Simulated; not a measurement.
**SiS2**

```
Si S
1.0
     3.30100    0.00000    0.00000
    -1.65050    2.85875    0.00000
     0.00000    0.00000    7.01220
Si S
1 2
Direct
  0.00000 0.00000 0.00000
  0.33333 0.66667 0.18876
  0.66667 0.33333 0.81124
```

Atoms are numbered in the order listed.

The conventional cell has a = 3.301 Å, b = 3.301 Å, c = 7.012 Å, α = 90.00°, β = 90.00°, γ = 120.00°. Si (atom 1) has 6 S at 2.32 Å as nearest neighbours. S (atom 2) has 3 Si at 2.32 Å as nearest neighbours.

The structure comes from a relaxation in the same program, started in the CdI2 type, and has space group P-3m1. Whether it is a known phase or the ground state wasn't checked.

All numbers are computed: DFT, PBE, all-electron LAPW, scalar-relativistic; DFT, PBE, PAW with the program's default frozen-core files, scalar-relativistic; DFT, PBE, all-electron PAW with datasets made for the crystal, scalar-relativistic.

For LAPW: a Γ-centred 15×15×8 k mesh, Fermi–Dirac smearing of 0.03 eV, basis error target 0.5 meV/atom, no spin polarisation. PAW takes a cutoff of 420 eV at this cell. The crystal-made all-electron datasets (AE datasets) take a cutoff of 220 eV at this cell. The runs share mesh, smearing and spin set-up. Values come from LAPW unless marked.

| Property | Result |
| --- | --- |
| Löwdin charges (with 0.23 e of the cell spilling out of the atomic basis, so their sizes and signs hang on that basis) | Si1 0.63, S2 -0.20 e |
| Largest force | 0.00010 Ha/bohr on S2 |
| Smallest direct gap on the path | 1.98 eV |
| Pressure at this cell | 0.04 GPa |
| Volume per atom | 22.06 Å³ |

(1) Predict this quantity. Field gradients Vzz (crystal-made datasets).

(2) Give the computed value. Band gap.

(3) Bader charges (from the PAW run): what does the calculation give?

Results:

(1) Si1 -0.17 (η = 0.00), S2 -6.29 (η = 0.00) in 10²¹ V/m².

(2) 1.39 eV, indirect from the line Γ–M (0.5, 0, 0) to M (0.5, 0, 0).

(3) Si1 +2.35, S2 -1.17 e.

Cost: 3 timed runs behind this (inputs of 3 atoms) took 31 to 73 s of wall time each, on one thread (processor not recorded). The program was a development build.
